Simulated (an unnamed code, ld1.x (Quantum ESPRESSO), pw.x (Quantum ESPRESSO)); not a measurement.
**From atom to crystal: TM potential for iridium (Ir)**

| Property | Result |
| --- | --- |
| Element | Ir (Z = 77) |
| Generator | ld1.x (Quantum ESPRESSO) 7.5 |
| Type | norm-conserving Troullier–Martins (Kleinman–Bylander form) |
| Functional | LDA (PW92) |
| Relativity | scalar-relativistic |
| Frozen core | [Xe] 4f14 |
| Valence charge | 9 |
| Reference configuration | 5d8 6s1 6p0 |
| Partial waves | 6s (bound): rc 2.45 bohr; 6p (bound, empty): rc 3.90 bohr; 5d (bound): rc 2.35 bohr |
| Local potential | all-electron potential smoothed inside 3.85 bohr (lloc = -1) |
| Core correction | a·sin(br)/r model core inside 1.65 bohr |

Atomic tests: cutoffs needed: 35 Ry and 40 Ry (the cutoffs (Ry, on a coarse ladder) from which the occupation-weighted sum of valence levels, in a spherical-Bessel basis at the reference potential, stays within 10 and 1 mRy of its value at 400 Ry); ghost test: no extra level below or beside the all-electron valence levels (s, p, d, f tested) (spherical-Bessel basis up to 400 Ry, 20 bohr box); configuration tests: 1 of 9 tests not solved or not reliable.

Crystal test: sc Ir in pw.x 7.5, no spin, 13³ k-points, Fermi–Dirac smearing 0.01 Ry, cutoffs 50/200 Ry. The reference is all-electron LAPW (unnamed code) with the same functional, mesh and smearing; V0 and B0 come from Birch–Murnaghan fits to the pressures at five volumes. Errors are pseudo minus all-electron; Δ is the rms difference of the E(V) curves that follow from these fits, minima aligned, over ±6 % about the mean V0. Mesh and smearing are coarse, so the numbers serve the comparison and aren't converged zero-temperature values; the lattice is a test structure that the element need not adopt.

All-electron: a0 = 2.529 Å (V0 = 16.17 Å³/atom), B0 = 288.0 GPa.

Q: How far does the potential miss the all-electron equation of state?

A: mean pressure error (GPa): +54.96. The pressure does not cross zero within the volumes sampled, so no fit is given. The largest radius (3.90 bohr) exceeds half the bond length (2.38 bohr), so the spheres overlap, which is one possible source of error among others. This is a poor potential for the solid. Atomic configuration tests: 1 of 9 tests not solved or not reliable.

| V (Å³/atom) | P all-electron (GPa) | P pseudo (GPa) |
| --- | --- | --- |
| 15.253 | 19.40 | 86.61 |
| 15.655 | 10.09 | 70.41 |
| 16.056 | 2.06 | 56.30 |
| 16.457 | -4.87 | 44.01 |
| 16.859 | -10.85 | 33.30 |

Q: At the middle volume, how do free energy and pressure move when the wave cutoff is lowered (ecutrho kept at four times it)?

A:

```
cutoff (Ry)  shift of F (meV/atom)  shift of P (GPa)
         22                +4459.1           -183.82
         30                 +360.2            -26.49
         40                   +3.1             -0.14
```

The run at the middle volume (84 k-points, 6 iterations) took about 4.7 s on one core of a shared host (Neoverse-V2, 96 threads, 742 GiB, load 45).
